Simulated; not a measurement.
Input

```yaml
crystal:
  lattice:
    - [2.4809936697, 0.0, 0.0]
    - [0.0, 2.4809936697, 0.0]
    - [0.0, 0.0, 2.4809936697]
  atoms:
    - { symbol: Ru, position: [0.0, 0.0, 0.0] }
hamiltonian:
  xc: pbesol
  pseudopotentials:
    kind: paw
    paw:
      Ru: "pseudopotentials/Ru.paw"
basis:
  ecutwfc: 420
  fft_grid_basis: typed
kpoints:
  mp_grid: { grid: [21, 21, 21], shift: [0, 0, 0] }
magnetization:
  spin_polarized: false
scf:
  occupations: { method: fermi_dirac, width: 0.1 }
output:
  write_density: true
  write_potential: true
  elf: true
  volumetric_format: npy
```

Terminal output

```
Warning: the record states the generating functional pbe (its physics header spells it `PBE`), which answers neither for hamiltonian.xc's functional nor for the pbesol family's — results may be inconsistent (PPs are generated against a specific XC)
Engine: dft, aarch64-unknown-linux-gnu
Pseudopotentials: kind: paw
Pseudopotential: Ru, paw, valence charge 16, recommended cutoff 420 eV (normal) 
Functional definition: PBEsol
  exchange = pbesol_x
  correlation = pbesol_c
Crystal: 1 atoms, lattice volume = 15.271 Å³
Basis set: ecut = 420 eV, 305 PW (Γ)
Bands: 12, of which v1, the nominal top of the filled ones, is band 8 counted from 1 (7 counted from 0)
Symmetry: 48 space group operations
Space group: Pm-3m (ITA 221), of the structure as read, at distance tolerance 2.5e-5 Å
k-points: 286 of 9261
Non-local potential: Ru, projectors of the file, l = 0: 3, l = 1: 2, l = 2: 2, l = 3: 1
PAW form: soft (Blöchl's): semilocal exchange-correlation on the pseudo side does not see the compensation charge
PAW frozen core: Ru, regenerated for the run's functional, and the local potential with it (the file was generated under x = pbe(κ = 0.804, μ = 0.2195149727645171), c = pbe(β = 0.06672455060314922))
PAW one-centre angular grid: Ru, 590 points (default); XC on 64 Gauss nodes
Initial density: superposition of atomic densities (neutral atoms: chi_scale 0, normalization atom), corrected by the library's trained network
Initial wavefunctions: pseudopotential atomic-orbital guess
Functional: x = pbesol(κ = 0.804, μ = 0.12345679012345678), c = pbesol(β = 0.046)
SCF iter   1: F=—  HF=-5815.305834 eV  |F-HF|=—  |Δ(HF+E_count)|=         —  Δρ=1.21e-2  dr2=1.39e-2  ethr=1.77e-3  ⟨swp⟩=5.0  Hψ=19385  notcnv=0
SCF iter   2: F=—  HF=-5815.301552 eV  |F-HF|=—  |Δ(HF+E_count)|=   4.28e-3  Δρ=5.06e-3  dr2=2.00e-3  ethr=8.66e-5  ⟨swp⟩=1.2  Hψ=6176  notcnv=0
SCF iter   3: F=—  HF=-5815.301210 eV  |F-HF|=—  |Δ(HF+E_count)|=   3.42e-4  Δρ=7.66e-4  dr2=3.12e-5  ethr=1.25e-5  ⟨swp⟩=2.1  Hψ=5367  notcnv=0
SCF iter   4: F=—  HF=-5815.301257 eV  |F-HF|=—  |Δ(HF+E_count)|=   4.69e-5  Δρ=1.10e-4  dr2=1.47e-6  ethr=1.95e-7  ⟨swp⟩=2.7  Hψ=5465  notcnv=0
iter 5 did not close the SCF: its close was put off for the readings that it lacked (scf_convergence_deferred on its scf_iter line)
SCF iter   5: F=-5815.301257 eV  HF=-5815.301257 eV  |F-HF|=1.22e-8  |Δ(HF+E_count)|=   3.75e-7  Δρ=1.83e-5  dr2=2.56e-8  ethr=9.21e-9  ⟨swp⟩=2.9  Hψ=5805  notcnv=0
SCF iter   6: F=-5815.301257 eV  HF=-5815.301257 eV  |F-HF|=1.76e-10  |Δ(HF+E_count)|=   4.08e-9  Δρ=2.72e-6  dr2=3.53e-10  ethr=1.60e-10  ⟨swp⟩=1.0  Hψ=10138  notcnv=0
SCF 1 converged in 6 iterations: F = -5815.301257 eV  dr2 = 3.53e-10
SCF converged after 6 iterations
Free energy (F): -5815.301257 eV
Harris-Foulkes:  -5815.301257 eV  (|F-HF|=1.76e-10)
Internal energy: -5815.253634 eV  (E = F + TS)
E sigma→0 (E₀):  -5815.277445 eV
Entropy (-TS):   -0.047622 eV (-47.622 meV/atom)
Fermi energy:    20.438388 eV
--- Per-component energies (eV) ---
  E_band       = -99.986954
  E_kinetic    = 516.064588
  E_local      = -1462.032951  (includes V_loc(G=0)·N_el)
  E_nonlocal   = 347.447186
  E_hartree    = 480.295751
  E_xc         = -188.807738
  E_vxc        = -237.804190  (∫ρ·V_xc dr)
  E_paw        = -3400.617360  (= ΣΔE_a)
  E_vpaw       = -224.252373  (= ΣTr[D̂ρ^β])
  E_aug_tail   = -0.000177  (compensation charges beyond the density's cutoff)
  E_ewald      = -2107.856229
  E_core_change = 0.253296  (= ΣΔE_core)
  E_smearing   = -0.047622  (= −TS)
  E_closure    = 0.000000  (closes the sum)
  Σ components = -5815.301257   (vs F -5815.301257, Δ=0.00e0)
--- Band table (eV; the first three rows and the last of 286) ---
  k-point 0: bands = ["-52.5314", "-21.9069", "-21.9069", "-21.9069", "13.0315", "14.8331", "14.8331", "22.1664", "22.1664", "22.1664", "37.1662", "37.1662"]
  k-point 1: bands = ["-52.5281", "-21.9345", "-21.9045", "-21.9045", "13.1040", "14.8493", "14.9073", "22.0876", "22.0876", "22.1723", "36.7271", "37.3014"]
  k-point 2: bands = ["-52.5184", "-22.0146", "-21.8977", "-21.8977", "13.3086", "14.8966", "15.1357", "21.8648", "21.8648", "22.1896", "35.6611", "37.6877"]
  k-point 285: bands = ["-52.0908", "-22.7779", "-22.7772", "-22.7772", "15.4642", "15.4947", "15.4947", "24.2562", "24.2562", "29.5015", "33.0825", "33.4752"]
```

Run time: the run behind this needed 2.3 s on 2 threads of Arm Neoverse V1. The host was shared with other jobs. The program was a development build.
